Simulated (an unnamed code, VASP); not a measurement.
Given: the input of a run of VASP 6.6.1 on MoP.

Contents of INCAR:

```
ALGO     = Normal         # electronic algorithm
EDIFF    = 1E-7           # SCF threshold, eV
ENCUT    = 520            # plane-wave cutoff, eV
GGA      = PE             # functional
ISIF     = 2              # what is computed and relaxed
ISMEAR   = -1             # smearing method
LASPH    = True           # aspherical terms in the spheres
LCHARG   = False          # write CHGCAR
LREAL    = False          # projectors in reciprocal space
LWAVE    = False          # write WAVECAR
NBANDS   = 16             # bands
NELM     = 80             # most SCF steps
PREC     = Accurate       # precision mode
SIGMA    = 0.05           # smearing width, eV
```

File KPOINTS:

```
k-points
0
Gamma
  8 8 10
```

Contents of POSCAR:

```
MoP
1.0
    3.4951831810      0.0000000000      0.0000000000
    0.0000000000      3.4951831810      0.0000000000
    0.0000000000      0.0000000000      2.5243331773
Mo P
1 1
Direct
    0.5000000000      0.5000000000      0.5000000000
    0.0000000000      0.0000000000      0.5000000000
```

Potentials or basis: VASP PAW PBE potentials, release 64 (Mo_sv, P).

Command:

```console
$ cat potpaw_PBE.64/Mo_sv/POTCAR potpaw_PBE.64/P/POTCAR > POTCAR
$ mpirun -np 1 vasp_std > vasp.out
```

**Question.** Set up the same calculation for the unnamed code. Potentials there: unnamed-code PAW.

**Answer.** As run (the cutoff follows the program's own potentials):

The input input.yaml:

```yaml
crystal:
  lattice:
    - [3.495183181, 0.0, 0.0]
    - [0.0, 3.495183181, 0.0]
    - [0.0, 0.0, 2.5243331773]
  atoms:
    - { symbol: Mo, position: [0.5, 0.5, 0.5] }
    - { symbol: P, position: [0.0, 0.0, 0.5] }
hamiltonian:
  xc: pbe
  pseudopotentials: { kind: paw }
kpoints:
  mp_grid: { grid: [8, 8, 10] }
scf:
  occupations: { method: fermi_dirac, width: 0.05 }
output:
  forces: true
  stress: true
  eigenvalues: true
```

Potentials or basis: unnamed-code PAW.

The run is started by

```sh
$ dft run input.yaml --threads 1 --pin off --max-ram 3584MiB --backend cpu --events-out ev --progress --plain --runs-dir out
```

Both were run:

|  | VASP | unnamed code | unnamed code less VASP |
| --- | --- | --- | --- |
| gap on the k mesh at the Fermi level (eV) | none | none | - |
| pressure (GPa) | 3.6 | 3.5 | -0.13 |
| largest component of the traceless stress (GPa) | 0.44 | 0.50 | +0.055 |

A gap of «none» marks a metal or a gap that the smearing closes. With one functional, cell and mesh, what is left measures potentials, basis and numerics.

Time and hardware:

|  | VASP | unnamed code |
| --- | --- | --- |
| wall time | not given | 1.4 s |
| run on | 1 core | 1 thread |
| processor | Intel Xeon 6975P-C (Granite Rapids) | Intel Xeon at 2.3 GHz |
| launch command | `mpirun -np 1 vasp_std > vasp.out` | `dft run input.yaml --threads 1 --pin off --max-ram 3584MiB --backend cpu --events-out ev --progress --plain --runs-dir out` |

Each run was timed once on a host shared with other jobs, which can slow it. A time includes anything else that the run computed. The unnamed code was a development build.
